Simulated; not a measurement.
## Course of a relaxation: Ta₂Si

The cell of Ta₂Si is invented: random cell by space group and Wyckoff sites (R-3m, No. 166). Lengths were set from tabulated atomic sizes, so they are only a guess.

```xyz
3
Lattice="1.9678 1.1361 4.0028 -1.9678 1.1361 4.0028 0.0000 -2.2723 4.0028" Properties=species:S:1:pos:R:3 pbc="T T T"
Ta    0.0000    0.0000    3.2594
Ta    0.0000    0.0000    8.7490
Si    0.0000    0.0000    6.0042
```

Level of theory: DFT PBE, scalar-relativistic, plane waves, PAW. Cutoff 420 eV, Gaussian smearing, Γ-centred meshes. Cell and atoms relax first on a coarse mesh and then on a finer one. In between, the cell is made exact in the group found at 0.06 Å. In metals the finer mesh still leaves noise of several meV/atom or more. The steps can't lower the symmetry of their start. No spin polarisation.

Steps on the 6×6×6 mesh (3 atoms, 8 steps). The free energy counts from the last step; the plane-wave basis is renewed at times, which shifts energy and pressure.

```csv
step,ΔF (meV/atom),V (Å³/atom),P (GPa),largest force component (eV/Å)
1,154.0,17.90,8.26,2.624
2,53.2,18.92,-4.27,0.392
3,30.4,18.49,-0.64,0.139
4,12.2,18.14,2.74,0.049
5,11.3,18.24,2.43,0.517
6,2.6,18.47,-0.41,0.015
7,1.1,18.42,0.07,0.025
8,0.0,18.42,0.12,0.025
```

The relaxed structure, after a last relaxation on the converged mesh:

Space group Fm-3m (No. 225). a = 6.046 Å, b = 6.046 Å, c = 6.046 Å, α = 90.00°, β = 90.00°, γ = 90.00°
```
atom  site  symmetry       x       y       z
  Ta    8c      -43m  0.2500  0.7500  0.7500
  Si    4b      m-3m  0.5000  0.0000  0.0000
```

The symmetry goes from R-3m (No. 166) to Fm-3m (No. 225). The end has the anti-fluorite type. The volume per atom grows by 2.9 %, from 17.9 to 18.4 Å³. The shortest distance goes from 2.60 Å (Ta–Si) to 2.62 Å (Ta–Si). The energy falls by about 0.16 eV/atom (the start's value is from the coarse mesh). Ta is surrounded by 4 Si at 2.62 Å and 6 Ta at 3.02 Å; around Si lie 8 Ta at 2.62 Å.

| Quantity | Value |
| --- | --- |
| Volume per atom | 18.42 Å³ |
| Density | 11.72 g/cm³ |
| Formation energy | +0.07 eV/atom |
| Gap on the 12×12×12 mesh of the 3-atom cell | 0 eV (a metal) |

Formation energies are uncorrected and refer to the elements' standard structures at the same level.

The last run used Gaussian smearing of 0.10 eV. Spin–orbit coupling, which can matter for Ta, is left out. A structure relaxed within its symmetry needn't be a true minimum. In all, the 3 runs took 43 s on 1 thread of Intel(R) Xeon(R) 6975P-C (Granite Rapids), with other jobs on the host. Another cell of Ta2Si relaxed alike, in P6_3/mmc, lies 186 meV/atom lower, so this cell isn't the stable form at this level.
